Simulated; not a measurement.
## SmSb: relaxed-ion elastic tensor

The calculation used DFT PBE, scalar-relativistic, plane waves, PAW, and for the lanthanide a 4f-in-core norm-conserving potential. Cutoff 690 eV, 12×12×12 k-points (Γ-centred), Gaussian smearing of 0.10 eV. No spin polarisation.

Relaxed structure:
```yaml
crystal:
  lattice:
    - [0.00000, 3.15274, 3.15274]
    - [3.15274, 0.00000, 3.15274]
    - [3.15274, 3.15274, 0.00000]
  atoms:
    - { symbol: Sm, position: [0.50000, 0.50000, 0.50000] }
    - { symbol: Sb, position: [0.00000, 0.00000, 0.00000] }
```

The cell has the rock salt type, in a space group that the part of the Crystallography Open Database at hand lists for this formula; it was reached from a generator's guess. In a metal, frequencies and elastic constants depend on the k mesh and the smearing, soft modes and shear constants most. Spin–orbit coupling is left out, which matters for heavy elements.

Task: Give the relaxed-ion elastic constants (GPa, Voigt order xx yy zz yz xz xy, on the Cartesian axes of the cell above).

Result:
C11 = 144.9, C12 = 15.2, C13 = 15.2, C22 = 144.9, C23 = 15.2, C33 = 144.9, C44 = 22.3, C55 = 22.3, C66 = 22.3 GPa; the others vanish.

Task: Is the crystal stable against homogeneous strain?

Result: Yes: the least eigenvalue of the tensor is 22.3 GPa.

Task: And the moduli of a polycrystal (Hill averages)?

Result: B = 58 GPa, G = 35 GPa, E = 87 GPa, ν = 0.25.

The lanthanide is trivalent by construction, without f bands, f moments or other valences.

Run time: the PBE elastic-constant run behind this (2 atoms in its input) took 99 s (wall time) on one thread of Intel Xeon 6975P-C (Granite Rapids), with a peak memory of 0.81 GiB. The command was `dft run input.yaml --threads 1 --pin off --max-ram 2816MiB --backend cpu --events-out ev --progress --plain --runs-dir out`. The host was shared with other jobs. The program was a development build.
